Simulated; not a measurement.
Computed properties of Lu2PN (ordering on rocksalt)

All numbers come from an electronic-structure code. Note: simulated data, non-magnetic, for a generated structure that need not be the stable one.

Structure: Lu2PN, ordered on the rocksalt lattice (P4/mmm) with 4 atoms a cell, at its r2SCAN minimum. The symmetry is P4/mmm (No. 123, tetragonal); conventional cell a = 3.643 Å, c = 5.196 Å, 17.24 Å³ an atom. N has 6 Lu at 2.58–2.60 Å; Lu has 4 P at 2.58 Å and 2 N at 2.60 Å; P has 6 Lu at 2.58–2.60 Å; Lu has 4 N at 2.58 Å and 2 P at 2.60 Å.

Relaxed lattice by functional, symmetry kept:
```csv
functional,k mesh,a (Å),c (Å),volume (Å³/atom)
PBE,6×6×4,3.656,5.216,17.43
r2SCAN,6×6×4,3.643,5.196,17.24
```

Gaps on the r2SCAN cell, each the least over its mesh and the special points:
```csv
level,k mesh,gap (eV),kind,edges,least direct gap (eV)
PBE,8×8×6,none (overlap 0.99),–,–,–
PBE+SOC,8×8×6,none (overlap 0.94),–,–,–
r2SCAN,8×8×6,none (overlap 0.71),–,–,–
```
All runs use a smearing of 0.02 eV.
Wave cutoffs: 420 eV, 500 eV (r2SCAN).

r2SCAN gives no gap: the lowest nominally empty band dips 0.71 eV below the top of the last filled one (its bottom at M, the top at Γ), so the cell is a metal or semimetal at this level. With PBE+SOC the bands overlap by 0.94 eV (counted from 1, band 60 peaks at Γ and band 61 bottoms out at M): no gap.

No level opens a gap, but no hybrid is among them, and semilocal functionals can close a real gap.

Only the levels marked +SOC include spin-orbit coupling.

Timing: 5 timed runs behind this (inputs of 4 atoms) needed 7.8 to 47 s of wall time each (median 20 s), on 2 threads (processor not recorded). Among them: PBE band structure, 7.8 s; r2SCAN single point, 12 s; r2SCAN relaxation, 20 s; PBE relaxation, 26 s. The times give a sense of scale, and aren't a controlled comparison. The program was a development build.
